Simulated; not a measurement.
Level of theory: DFT PBE, scalar-relativistic, plane waves, PAW. All cells share a 420 eV cutoff and Γ-centred k meshes spaced about 0.3 Å⁻¹ or finer (0.25 for metals, 2π included). These runs have no spin polarisation.

These are static total energies at zero pressure.

Compare these two cells of MgTi₂N₃, each relaxed at this level.

A.

```
Mg Ti N
1.0
    -1.51061    1.51061    6.35995
     1.51061   -1.51061    6.35995
     1.51061    1.51061   -6.35995
Mg Ti N
1 2 3
Direct
  0.00000 0.00000 0.00000
  0.33870 0.33870 0.00000
  0.66131 0.66131 0.00000
  0.82982 0.82982 0.00000
  0.17018 0.17018 0.00000
  0.50000 0.50000 0.00000
```

B.

```
Mg Ti N
1.0
    -1.50464    2.12237    4.55427
     1.50464   -2.12237    4.55427
     1.50464    2.12237   -4.55427
Mg Ti N
1 2 3
Direct
  0.00000 0.00000 0.00000
  0.66481 0.66481 0.00000
  0.33519 0.33519 0.00000
  0.82687 0.32687 0.50000
  0.50000 0.00000 0.50000
  0.17313 0.67313 0.50000
```

Question: Which placement of the atoms is lower in energy, and by how much?

Answer: B is lower, by 25 meV/atom. The two share one framework of sites and differ in which element sits where. A has Mg and Ti ordered on rock salt sites, space group I4/mmm (No. 139), 9.7 Å³/atom and no gap on its mesh; B has Mg and Ti ordered on rock salt sites, space group Immm (No. 71), 9.7 Å³/atom and no gap. Counting N atoms around Mg and Ti (those within 1.25 times the shortest such distance or 1.15 times the sum of covalent radii, 1.27 where that leaves under three), A and B both have Mg 6, Ti 6. Both come from trial cells of a structure search.

For metals, differences of a few meV/atom aren't resolved. Trial moments fell under 0.15 μB along the way in I4/mmm and Immm; another start might hold them. Cells relaxed within their symmetry can be saddle points.

Time and hardware: 4 of the runs behind this (PBE cell relaxation; inputs of 6 atoms) took 43 s to 1.7 min of wall time each, on one thread of AMD EPYC 7R43 (Zen 3). Launch command: `dft run input.yaml --threads 1 --pin off --max-ram 2560MiB --backend cpu --events-out ev --progress --plain --runs-dir out`. The hosts were shared with other jobs. The program was a development build.
